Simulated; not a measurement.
Computed with an electronic-structure code, DFT PBE, scalar-relativistic, plane waves, PAW. Settings: cutoff 420 eV, Γ-centred meshes spaced at most about 0.3 Å⁻¹, and about 0.25 Å⁻¹ or finer for metals (2π included), Gaussian smearing. No spin polarisation.

Temperature and zero-point effects are left out.

Two forms of Cd4Te3O were relaxed alike.

A.

```yaml
crystal:
  lattice:
    - [6.23400, 0.00000, 0.00000]
    - [0.00000, 6.23400, 0.00000]
    - [0.00000, 0.00000, 6.23400]
  atoms:
    - { symbol: Cd, position: [0.78672, 0.78672, 0.21328] }
    - { symbol: Cd, position: [0.78672, 0.21328, 0.78672] }
    - { symbol: Cd, position: [0.21328, 0.78672, 0.78672] }
    - { symbol: Cd, position: [0.21328, 0.21328, 0.21328] }
    - { symbol: Te, position: [0.50000, 0.00000, 0.50000] }
    - { symbol: Te, position: [0.00000, 0.50000, 0.50000] }
    - { symbol: Te, position: [0.50000, 0.50000, 0.00000] }
    - { symbol: O, position: [0.00000, 0.00000, 0.00000] }
```

B.

```yaml
crystal:
  lattice:
    - [4.43411, 0.00000, 0.00000]
    - [0.00000, 9.05175, 0.00000]
    - [0.00000, 0.00000, 5.99651]
  atoms:
    - { symbol: Cd, position: [0.00000, 0.29597, 0.95991] }
    - { symbol: Cd, position: [0.50000, 0.00000, 0.47053] }
    - { symbol: Cd, position: [0.00000, 0.70403, 0.95991] }
    - { symbol: Cd, position: [0.50000, 0.50000, 0.58873] }
    - { symbol: Te, position: [0.50000, 0.27464, 0.25374] }
    - { symbol: Te, position: [0.00000, 0.00000, 0.76185] }
    - { symbol: Te, position: [0.50000, 0.72536, 0.25374] }
    - { symbol: O, position: [0.00000, 0.50000, 0.75160] }
```

Problem. Which is lower in energy, and by how much?

Solution. B is lower, by 18 meV/atom. A has space group P-43m (No. 215), 30.3 Å³/atom and no gap on its mesh; B has space group Pmm2 (No. 25), 30.1 Å³/atom and no gap. Counting O or Te atoms around Cd (for each partner element, those within 1.25 times its shortest distance or 1.15 times the sum of covalent radii, where it is the nearest in units of that sum or under 1.3; a plus sign parts groups by distance over the sum of covalent radii; a slash parts the counts of unlike sites), A has Cd 4 and B has Cd 2+2/4. In A, Cd is surrounded by 1 O at 2.30 Å and 3 Te at 2.86 Å; Te has 4 Cd at 2.86 Å; around O lie 4 Cd at 2.30 Å. In B, Cd on a site of symmetry m is surrounded by 1 O at 2.23 Å and 3 Te at 2.84–2.93 Å; Te on a site of symmetry m is surrounded by 4 Cd at 2.81–2.86 Å; around O lie 2 Cd at 2.23 Å and 2 Cd at 2.42 Å; 3 more sites not described. Both come from invented guesses. The lowest form computed isn't among them: it has space group I-42m (No. 121), 30.0 Å³/atom and lies 29 meV/atom below the best shown.

For metals, differences of a few meV/atom aren't resolved. Spin–orbit coupling, which can matter for Te, is left out. The zero gap of P-43m, Pmm2 may come from the functional, which often closes small gaps. Cells relaxed within their symmetry can be saddle points. Some candidate types were left out of the draw beforehand, so a known form may be missing.
